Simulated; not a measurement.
All numbers below come from DFT PBE, scalar-relativistic, plane waves, PAW. All cells share a 420 eV cutoff and Γ-centred k meshes spaced at most about 0.3 Å⁻¹ (about 0.25 or finer for metals, 2π included). No spin polarisation.

Energies over the elements count from the elements' standard structures at the same level, with no fitted energy shifts.

All energies are static (0 K, no zero-point motion). Only the structures computed here compete, so a lower one can exist. Kohn–Sham gaps at this level usually fall short of measured ones. The reference form of S is held partly by dispersion forces, which this level lacks.

A search for Mg3S2 gave 6 distinct relaxed structures. Coordination counts S atoms around Mg (those within 1.25 times the shortest such distance or 1.15 times the sum of covalent radii, 1.27 where that leaves under three; a plus sign parts nearer from farther groups; the shortest distance is added where it exceeds 1.18 times the sum of covalent radii; a slash parts the counts of unlike sites). Cells relaxed within their symmetry can be saddle points.

Q: What is the best candidate for Mg3S2?

A: The one with the anti-tetradymite type, space group R-3m (No. 166), reached from: anti-tetradymite type (R-3m). It has a = 3.661 Å, c = 25.730 Å, 19.9 Å³/atom, a gap of 0.14 eV on the mesh. Around Mg on a site of symmetry -3m lie 6 S at 2.60 Å; around Mg on a site of symmetry 3m lie 3 S at 2.60 Å; S has 6 Mg at 2.60 Å. Its energy over the elements is −1.064 eV/atom. It lies below the elements, which doesn't yet make it stable against other compounds or structures. An observed structure of this formula, if there is one, may be missing.

Space group R-3m:H (No. 166). a = 3.661 Å, b = 3.661 Å, c = 25.730 Å, α = 90.00°, β = 90.00°, γ = 120.00°
```
atom  site  symmetry       x       y       z
  Mg    3a       -3m  0.0000  0.0000  0.0000
  Mg    6c        3m  0.3333  0.6667  0.8820
   S    6c        3m  0.6667  0.3333  0.7258
```

Q: How much higher is the P-3m1 structure with 29.0 Å³/atom and coordination Mg 4/6 from 4.1 Å (reached from: anti-A-type sesquioxide type (P-3m1))?

A: 220 meV/atom. Its gap on the mesh is 0.04 eV.

Q: How much higher is the P6_3/mmc structure with 23.7 Å³/atom and coordination Mg 2/3+1 (reached from: Y3H2 type (P6_3/mmc))?

A: 179 meV/atom. Its gap on the mesh is 0.38 eV.
